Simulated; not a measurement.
These are results of DFT PBE, scalar-relativistic, plane waves, PAW, not measurements. Settings: cutoff 420 eV, Γ-centred meshes spaced at most about 0.3 Å⁻¹, and about 0.25 Å⁻¹ or finer for metals (2π included), Gaussian smearing. Spin is collinear in cells that carry moments; the others ran without spin or lost their moments.

These are static total energies at zero pressure.

Problem. Order these relaxed structures of CuNi2O3 by energy, lowest first, with the energy over the lowest of them.
A.
(parallel moments up to 1.3 μB, with smaller opposite ones on Cu)
```
Ni Cu O
1.0
    -1.49521    2.06358    4.58192
     1.49521   -2.06358    4.58192
     1.49521    2.06358   -4.58192
Ni Cu O
2 1 3
Direct
  0.66581 0.66581 0.00000
  0.33419 0.33419 0.00000
  0.00000 0.00000 0.00000
  0.50000 0.00000 0.50000
  0.81700 0.31700 0.50000
  0.18300 0.68300 0.50000
```

B.
(parallel moments up to 1.4 μB)
```
Cu Ni O
1.0
    -1.46543    1.46543    6.60357
     1.46543   -1.46543    6.60357
     1.46543    1.46543   -6.60357
Cu Ni O
1 2 3
Direct
  0.00000 0.00000 0.00000
  0.66697 0.66697 0.00000
  0.33303 0.33303 0.00000
  0.50000 0.50000 0.00000
  0.17729 0.17729 0.00000
  0.82271 0.82271 0.00000
```

C.
(no moments)
```
Cu Ni O
1.0
     2.95113    0.00000    0.00000
    -1.47556    2.55575    0.00000
     0.00000    0.00000    7.35878
Cu Ni O
1 2 3
Cartesian
  0.0000 0.0000 0.0000
  0.0000 1.7038 4.8941
  1.4756 0.8519 2.4647
  0.0000 0.0000 3.6794
  0.0000 1.7038 1.3855
  1.4756 0.8519 5.9733
```

D.
(parallel moments up to 1.2 μB)
```
Cu Ni O
1.0
     2.81948    0.00000    0.00000
     0.00000    2.81948    0.00000
     0.00000    0.00000    7.88188
Cu Ni O
1 2 3
Direct
  0.00000 0.00000 0.00000
  0.00000 0.50000 0.64360
  0.50000 0.00000 0.35640
  0.50000 0.50000 0.00000
  0.00000 0.50000 0.37299
  0.50000 0.00000 0.62701
```

Solution. A (0 meV/atom), B (15 meV/atom), C (49 meV/atom), D (77 meV/atom). Forms: A Immm; B I4/mmm; C P-3m1; D P-4m2. Counting O atoms around Cu and Ni (those within 1.25 times the shortest such distance or 1.15 times the sum of covalent radii, 1.27 where that leaves under three; a plus sign parts nearer from farther groups): A has Cu 6, Ni 6; B has Cu 4+2, Ni 6; C has Cu 6, Ni 6; D has Cu 4, Ni 5. All come from invented guesses.

For metals, differences of a few meV/atom aren't resolved. In such compounds of Cu and Ni a zero gap at this level may well be an artefact, since no Hubbard U is applied. In P-3m1 an odd number of electrons in the primitive cell allows no gap without spin; a larger cell or a magnetic state could open one. The magnetic state reached may not be the lowest. Cells relaxed within their symmetry can be saddle points. Some types were kept out of the candidates beforehand, so the set may lack a known form.
